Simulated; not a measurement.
## A plane-wave run on Sr2CoMoO6

input.yaml

```yaml
crystal:
  lattice:
    - [0.0, 3.944047, 3.944047]
    - [3.944047, 0.0, 3.944047]
    - [3.944047, 3.944047, 0.0]
  atoms:
    - { symbol: O, position: [0.7386, 0.2614, 0.2614] }
    - { symbol: O, position: [0.2614, 0.7386, 0.2614] }
    - { symbol: O, position: [0.2614, 0.7386, 0.7386] }
    - { symbol: O, position: [0.7386, 0.2614, 0.7386] }
    - { symbol: O, position: [0.2614, 0.2614, 0.7386] }
    - { symbol: O, position: [0.7386, 0.7386, 0.2614] }
    - { symbol: Sr, position: [0.25, 0.25, 0.25] }
    - { symbol: Sr, position: [0.75, 0.75, 0.75] }
    - { symbol: Mo, position: [0.5, 0.5, 0.5] }
    - { symbol: Co, position: [0.0, 0.0, 0.0] }
  symmetry: { tolerance: 0.0003 }
kpoints:
  mp_grid: { grid: [2, 2, 2], shift: [0, 0, 0] }
magnetization:
  spin_polarized: false
scf:
  occupations: { method: fermi_dirac }
hamiltonian:
  pseudopotentials: { kind: paw }
  xc: hse06
basis:
  ecutwfc: 420
  fft_grid_basis: typed
output:
  forces: true
  stress: true
  eigenvalues: true
  bader: true
  populations: true
  elf: true
  write_potential: true
  volumetric_format: npy
  dos:
    e_range: [-12, 8]
    de: 0.05
    projected: { site_lists: { Co: [Co], Mo: [Mo], O: [O], Sr: [Sr] } }
    method: { smearing: { sigma: 0.1, scheme: gaussian } }
```

Output (shortened):

```
SCF iter   1: F=—  Δρ=2.58e-3  dr2=5.49e-3
SCF iter   2: F=—  Δρ=9.76e-4  dr2=5.52e-4  defer=1
SCF iter   3: F=—  Δρ=3.20e-4  dr2=5.41e-5  defer=1
SCF iter   4: F=—  Δρ=8.29e-5  dr2=2.51e-6
SCF iter   5: F=—  Δρ=1.70e-5  dr2=1.84e-7
SCF iter   6: F=—  Δρ=4.40e-6  dr2=1.26e-8
SCF iter   7: F=-20581.9333 eV  Δρ=1.01e-6  dr2=6.73e-10
SCF iter   1: F=—  Δρ=2.12e-2  dr2=8.88e-1
SCF iter   2: F=—  Δρ=9.79e-2  dr2=1.47e1  recentre
SCF iter   3: F=—  Δρ=2.13e-2  dr2=6.55e-1
…
SCF iter   3: F=—  Δρ=6.28e-5  dr2=5.70e-6  defer=1
SCF iter   4: F=—  Δρ=3.22e-5  dr2=4.00e-7  defer=2
SCF iter   5: F=—  Δρ=1.95e-5  dr2=3.81e-7  defer=2
SCF iter   6: F=-20585.2914 eV  Δρ=2.69e-6  dr2=3.15e-9  defer=2
hybrid outer 2: dexx = +2.668e-5 eV, tail = 2.38e-7 eV, Δε = 1.28e-2 eV (about 3.43e-4 eV left of the loop's levels), ΔF = 2.48e-2 eV/Å (tail 2.86e-3)
SCF iter   1: F=—  Δρ=7.21e-6  dr2=5.97e-8
SCF iter   2: F=—  Δρ=1.94e-5  dr2=4.86e-7  defer=2
SCF iter   3: F=—  Δρ=6.62e-6  dr2=6.01e-8  defer=1
SCF iter   4: F=-20585.2914 eV  Δρ=6.25e-7  dr2=1.35e-10  defer=2
hybrid outer 3: dexx = +3.736e-8 eV, tail = 5.71e-10 eV, Δε = 4.05e-4 eV (about 2.29e-5 eV left of the loop's levels), ΔF = 3.71e-6 eV/Å (tail 9.82e-5)
Free energy (F): -20585.2914 eV
Frozen-core exchange: fock
Harris-Foulkes:  -20585.2914 eV  (|F-HF|=8.73e-11)
Internal energy: -20585.1977 eV  (E = F + TS)
E sigma→0 (E₀):  -20585.2446 eV
Entropy (-TS):   -0.0936 eV (-9.364 meV/atom)
Fermi energy:    12.7104 eV
--- Forces (eV/Å), atoms counted from 1 ---
  atom   1  O     -1.4702     0.0000     0.0000
  atom   2  O      0.0000    -1.4702     0.0000
  atom   3  O      1.4702     0.0000     0.0000
  atom   4  O      0.0000     1.4702     0.0000
  atom   5  O      0.0000     0.0000    -1.4702
  atom   6  O      0.0000     0.0000     1.4702
  atom   7  Sr     0.0000     0.0000     0.0000
  atom   8  Sr     0.0000     0.0000     0.0000
  atom   9  Mo     0.0000     0.0000     0.0000
  atom  10  Co     0.0000     0.0000     0.0000
--- Stress (GPa, compression-positive) ---
       -2.7614       0.0000       0.0000
        0.0000      -2.7614       0.0000
        0.0000       0.0000      -2.7614
  P = ⅓ Tr σ = -2.7614 GPa (-27.614 kbar)
--- Bader charges: 10 sites ---
  site symbol  charge [e]  shift [e]
     0      O     -1.2572     0.0014
     1      O     -1.2572     0.0014
     2      O     -1.2572     0.0014
     3      O     -1.2572     0.0014
     4      O     -1.2572     0.0014
     5      O     -1.2572     0.0014
     6     Sr      1.6731     0.0000
     7     Sr      1.6731     0.0000
     8     Mo      2.9042     0.0092
     9     Co      1.2929     0.0009
```

Total energies depend on the potentials used, so only differences within one code and one set of settings carry meaning.

Origin: a known structure type with other elements, at an estimated volume, so it need not be a known compound. Caveats: the exchange threshold is loose for a stress; the SCF threshold is loose for a stress; no spin polarisation, so a magnetic state may lie lower; hybrid functional on a coarse k mesh.

Run time: the run behind this (10 atoms in its input) took 48 s of wall time on 2 threads (processor not recorded). The program was a development build.
